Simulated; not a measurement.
Suppose ScH₂ takes space group P6/mmm (No. 191), with Sc on 1a; H on 2c.

Level of theory: DFT PBE, scalar-relativistic, plane waves, PAW. Cutoff 420 eV, Γ-centred mesh, Gaussian smearing, no spin polarisation.

The zero of energy is the elements' standard structures at the same level (H₂ as a molecule); no fitted shifts are applied.

Task: Predict the relaxed structure.

Result:

Space group P6/mmm (No. 191). a = 3.400 Å, b = 3.400 Å, c = 3.619 Å, α = 90.00°, β = 90.00°, γ = 120.00°
| atom | site | symmetry | x | y | z |
| --- | --- | --- | --- | --- | --- |
| Sc | 1a | 6/mmm | 0.0000 | 0.0000 | 0.0000 |
| H | 2c | -6m2 | 0.3333 | 0.6667 | 0.0000 |

Sc has 6 H at 1.96 Å; around H lie 3 Sc at 1.96 Å and 3 H at 1.96 Å. Another local minimum with the same sites may exist.

Task: Where does its energy lie, and is it a metal?

Result: The formation energy is −0.22 eV/atom. The gap on the 18×18×12 mesh of the 3-atom cell is 0 eV (a metal). Whether it is stable depends on the other phases of the system, which aren't compared here.

The last run used Gaussian smearing of 0.10 eV. With hydrogen, zero-point motion can shift formation energies by some tens of meV/atom. A structure relaxed within its symmetry needn't be a true minimum.

Wall times with 3 atoms in the input, where recorded: PBE single point (2 runs), 0.72 to 2.8 s each; PBE cell relaxation (2 runs), 8.3 to 11 s each. They ran on one thread of Arm Neoverse V2. The times give a sense of scale, and aren't a controlled comparison. The hosts were shared, and the program was a development build.
